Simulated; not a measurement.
AlP, 2 atoms in the cell. The structure is cubic, space group Fm-3m (No. 225). The conventional cell has a = 5.643 Å, b = 5.643 Å, c = 5.643 Å, α = 90.00°, β = 90.00°, γ = 90.00°. Al (site symmetry m-3m) has 6 P at 2.82 Å as nearest neighbours. P (site symmetry m-3m) is surrounded by 6 Al at 2.82 Å. The cell was built by a generator and needn't be a form met in nature.

- Program: an electronic-structure code
- Task: relaxation of cell and atoms
- Functional: HSE03
- Potentials or basis: built-in PAW
- Cutoff: 420 eV (not typed: the program's choice for these potentials)
- k mesh: 4 × 4 × 4
- Occupations: fermi-dirac, width 0.05 eV
- Spin: no spin polarisation

Potentials or basis: built-in PAW.

The run is started by

```sh
$ dft run input.yaml --threads 2 --pin off --max-ram 5632MiB --backend cpu --events-out ev --progress --plain --runs-dir out
```

Hardware: 2 threads of AMD EPYC 7R32 (Zen 2), on a shared host.

Estimate the wall time of this run.

Run time: 19 s on 2 threads of AMD EPYC 7R32 (Zen 2) (shared host), peak memory 0.6 GiB. Counts: scf iterations 76, plane waves 609, k points 8, bands 8, ion steps 6.
